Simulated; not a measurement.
All numbers below come from DFT PBE, scalar-relativistic, plane waves, PAW. Each cell gets a short relaxation within its symmetry: 420 eV, a coarse mesh through Γ, smearing of 0.2 eV, at most 16 steps to 0.08 eV/Å and 0.8 GPa. No spin polarisation. Energies are free energies per atom, good to some tens of meV/atom, end volumes are rough, and groups of ends are read at 0.1 Å.

Two trial cells of BaTe, not yet relaxed:

A.

```cif
data_structure
_symmetry_space_group_name_H-M 'F-43m'
_symmetry_Int_Tables_number 216
_cell_length_a 6.8321
_cell_length_b 6.8321
_cell_length_c 6.8321
_cell_angle_alpha 90.000
_cell_angle_beta 90.000
_cell_angle_gamma 90.000
_cell_volume 318.91
loop_
_atom_site_label
_atom_site_type_symbol
_atom_site_symmetry_multiplicity
_atom_site_Wyckoff_symbol
_atom_site_fract_x
_atom_site_fract_y
_atom_site_fract_z
_atom_site_occupancy
Ba1 Ba 4 a 0.00000 0.00000 0.00000 1
Te1 Te 4 d 0.25000 0.25000 0.75000 1
```

B.

```cif
data_structure
_symmetry_space_group_name_H-M 'R-3m:H'
_symmetry_Int_Tables_number 166
_cell_length_a 4.4235
_cell_length_b 4.4235
_cell_length_c 11.9085
_cell_angle_alpha 90.000
_cell_angle_beta 90.000
_cell_angle_gamma 120.000
_cell_volume 201.80
loop_
_atom_site_label
_atom_site_type_symbol
_atom_site_symmetry_multiplicity
_atom_site_Wyckoff_symbol
_atom_site_fract_x
_atom_site_fract_y
_atom_site_fract_z
_atom_site_occupancy
Ba1 Ba 3 b 0.33333 0.66667 0.16667 1
Te1 Te 3 a 0.00000 0.00000 0.00000 1
```

**Question.** Which is lower as given, and which after relaxing?

**Answer.** As given, B is lower by 0.67 eV/atom. Relaxed, B is lower by 0.27 eV/atom, so the order holds. A goes from F-43m at 39.9 Å³/atom to F-43m at 59.4 Å³/atom and gains 0.76 eV/atom. B goes from R-3m at 33.6 Å³/atom to Fm-3m at 43.7 Å³/atom and gains 0.37 eV/atom. The closest pair in A goes from Ba–Te at 2.96 Å to Ba–Te at 3.38 Å. The closest pair in B goes from Ba–Te at 3.23 Å to Ba–Te at 3.52 Å. At the end: counting Te atoms around Ba (those within 1.25 times the shortest such distance or 1.15 times the sum of covalent radii, 1.27 where that leaves under three), A has Ba 4 and B has Ba 6.

Spin–orbit coupling, which can matter for Te, is left out.

Time and hardware: of two of the runs behind this (PBE cell relaxation; inputs of 2 atoms), the shorter took 11 s of wall time and the longer 22 s, on one thread of Intel Xeon Platinum 8259CL (Skylake/Cascade Lake). Launch command: `dft run input.yaml --threads 1 --pin off --max-ram 2560MiB --backend cpu --events-out ev --progress --plain --runs-dir out`. The hosts were shared with other jobs. The program was a development build.
